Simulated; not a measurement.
Method: DFT PBE, scalar-relativistic, plane waves, PAW. All cells share a 420 eV cutoff and Γ-centred k meshes spaced at most about 0.3 Å⁻¹ (about 0.25 or finer for metals, 2π included). No spin polarisation.

Temperature and zero-point effects are left out.

Two relaxed structures of Ge4P:

A.

```
Ge P
1.0
     3.54656    0.00000    0.00000
     0.00000    3.54656    0.00000
     0.00000    0.00000    8.09912
Ge P
4 1
Direct
  0.50000 0.50000 0.32622
  0.50000 0.50000 0.67378
  0.00000 0.00000 0.16754
  0.00000 0.00000 0.83245
  0.00000 0.00000 0.50000
```

B.

```
Ge P
1.0
     3.89919    0.00000    0.00000
     0.00000    3.89919    0.00000
     0.00000    0.00000    6.64549
Ge P
4 1
Direct
  0.50000 0.00000 0.29163
  0.00000 0.50000 0.70837
  0.50000 0.00000 0.70837
  0.00000 0.50000 0.29163
  0.00000 0.00000 0.00000
```

Question: Which form is favoured at zero pressure, and by what margin per atom?

Answer: B is lower, by 70 meV/atom. A has space group P4/mmm (No. 123), 20.4 Å³/atom and no gap on its mesh; B has space group P4/mmm (No. 123), 20.2 Å³/atom and no gap. Counting Ge atoms around P (those within 1.25 times the shortest such distance or 1.15 times the sum of covalent radii; the shortest distance is added where it is long for a bond), A has P 10 from 2.7 Å and B has P 8 from 2.7 Å. Even the lower one lies +0.34 eV/atom against the reference forms of the elements (uncorrected), so neither is stable at this level. In A, Ge on its first site is surrounded by 5 Ge at 2.81–2.82 Å, 4 P at 2.88 Å and 4 Ge at 3.55 Å; Ge on its second site is surrounded by 1 P at 2.69 Å and 5 Ge at 2.71–2.82 Å; around P lie 2 Ge at 2.69 Å, 8 Ge at 2.88 Å and 4 P at 3.55 Å. In B, Ge has 2 P at 2.75 Å and 5 Ge at 2.76–2.77 Å; P has 8 Ge at 2.75 Å. Both come from invented guesses. The lowest form computed isn't among them: it has space group R-3m (No. 166), 19.3 Å³/atom and lies 171 meV/atom below the best shown.

Cells relaxed within their symmetry can be saddle points. Some types were kept out of the candidates beforehand, so the set may lack a known form.

B is favoured over A, but neither is a plausible ground state, since the R-3m form lies well below both and is itself still above the elements. The reason is probably the bonding: germanium and phosphorus normally form few, short, directional covalent bonds, whereas here every Ge–P and Ge–Ge contact is long for a single bond. The valence electrons are thus spread over many weak, multicentre contacts. Within this unfavourable pattern, B gives phosphorus eight equal contacts at 2.75 Å, while A has two shorter ones and eight stretched to 2.88 Å, which suggests weaker Ge–P bonding overall in A.

The missing gap needs no special explanation: one formula unit per cell carries an odd number of valence electrons, so without spin polarisation a band must remain partly filled. Modest compression should not rescue either structure, because the R-3m form is both lower in energy and denser. The positive energy against the elements also fits the known preference of phosphorus to enter germanium as a dilute substitutional donor or to form phosphorus-richer compounds.
